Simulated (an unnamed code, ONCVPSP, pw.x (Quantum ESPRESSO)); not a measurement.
**From atom to crystal: ONCV potential for B**

ONCVPSP 4.0.1.1 (patched build) input, shortened (lines: element, Z, core and valence counts, functional; n l f; lmax; l rc ep ncon nbas qcut; lloc lpopt rc5 dvloc0; l nproj debl; icmod fcfact rcfact), PBE, scalar-relativistic:

```
  B 5.00    1    2        4      upf
    1    0    2.00
    2    0    1.50
    2    1    1.50
    2
    0    1.30    0.00    4    7    5.50
    1    3.44    0.00    3    7    6.20
    2    2.35    0.22    3    7    4.30
    4    1    1.05    0.00
    0    1    1.60
    1    1    2.00
    2    2    1.60
    3    5.25    1.15
```

Atomic tests: cutoffs needed: 12 Ha and 18 Ha (the cutoffs (Ha) at which the residual kinetic energy of the hardest occupied pseudo-wave falls to 1 and 0.1 mHa per electron); ghost test: no bound ghost flagged; no localised positive-energy state flagged; largest excitation error: +430 meV (all-electron minus pseudo) for 2s1 2p0, out of 4 test configurations.

Crystal test: sc B in pw.x 7.5, no spin, 17³ k-points, Fermi–Dirac smearing 0.01 Ry, cutoffs 50/200 Ry. The reference is all-electron LAPW (unnamed code) with the same functional, mesh and smearing; V0 and B0 come from Birch–Murnaghan fits to the pressures at five volumes. Errors are pseudo minus all-electron; Δ is the rms difference of the E(V) curves that follow from these fits, minima aligned, over ±6 % about the mean V0. Mesh and smearing are coarse, so the numbers serve the comparison and aren't converged zero-temperature values; the lattice is a test structure that the element need not adopt.

```tsv
V (Å³/atom)	P all-electron (GPa)	P pseudo (GPa)
6.385	12.58	-12.63
6.553	5.67	-16.74
6.721	-0.49	-20.43
6.889	-5.97	-23.69
7.057	-10.85	-26.60
```

All-electron: a0 = 1.886 Å (V0 = 6.71 Å³/atom), B0 = 233.9 GPa.

Pseudopotential: mean pressure error (GPa): -20.21. The pressure does not cross zero within the volumes sampled, so no fit is given. The largest radius (3.44 bohr) exceeds half the bond length (1.78 bohr), so the spheres overlap, which is one possible source of error among others. This is a poor potential for the solid.

Problem. At the middle volume, how do free energy and pressure move when the wave cutoff is lowered (ecutrho kept at four times it)?

Solution.

```json
{"cutoff (Ry)": "22", "shift of F (meV/atom)": "+59.3", "shift of P (GPa)": "-4.93"}
{"cutoff (Ry)": "30", "shift of F (meV/atom)": "+5.8", "shift of P (GPa)": "-0.79"}
{"cutoff (Ry)": "40", "shift of F (meV/atom)": "+0.5", "shift of P (GPa)": "+0.11"}
```

The run at the middle volume (165 k-points, 5 iterations) took about 5.6 s on one core of a shared host (Neoverse-N1, 64 threads, 124 GiB, load 63).
